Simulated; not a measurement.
## Ionic part of the dielectric constant of HfMgN₂, mode by mode

Theory: DFT LDA, scalar-relativistic, plane waves, PAW. Plane waves to 420 eV; Γ-centred k mesh 12×12×12; fixed occupations. No spin polarisation. Phonons by linear response, acoustic sum rule imposed.

It takes space group R-3m (No. 166, trigonal). Conventional cell: a = 3.145 Å, b = 3.145 Å, c = 15.139 Å, α = 90.00°, β = 90.00°, γ = 120.00°. Mg (site symmetry -3m) is surrounded by 6 N at 2.25 Å. Hf (site symmetry -3m) has 6 N at 2.18 Å as nearest neighbours. Around N (site symmetry 3m) lie 3 Hf at 2.18 Å and 3 Mg at 2.25 Å.

The cell was built by swapping an element in a database structure (itself possibly hypothetical) and relaxing; it need not be the stable form of this composition. Spin–orbit coupling is left out, which matters for heavy elements.

The primitive cell has V = 43.23 Å³ and ε∞,zz = 6.684. Each polar mode adds Δε = (4.92064×10⁷/V)·S/ν² along z, with S its oscillator strength in e²/amu, ν in cm⁻¹ and V in Å³.

Task: From these modes, find each Δε and ε0,zz.
```csv
ν (cm⁻¹),S_zz (e²/amu)
354.0,1.717
413.8,0.09285
```

Result:
| ν (cm⁻¹) | Δε |
| --- | --- |
| 354.0 | 15.60 |
| 413.8 | 0.62 |

The sum is 16.212, so ε0,zz = 22.90; the run's tensor has 22.90.

Task: Where do the longitudinal modes lie for a wave vector along z?

Result: At 410, 660 cm⁻¹. The Lyddane–Sachs–Teller product Π(ν_LO/ν_TO)² = 3.43 matches ε0/ε∞ = 3.43.

Timing: the LDA phonon run behind this needed 12 min of wall time on one thread (processor not recorded). The program was a development build.
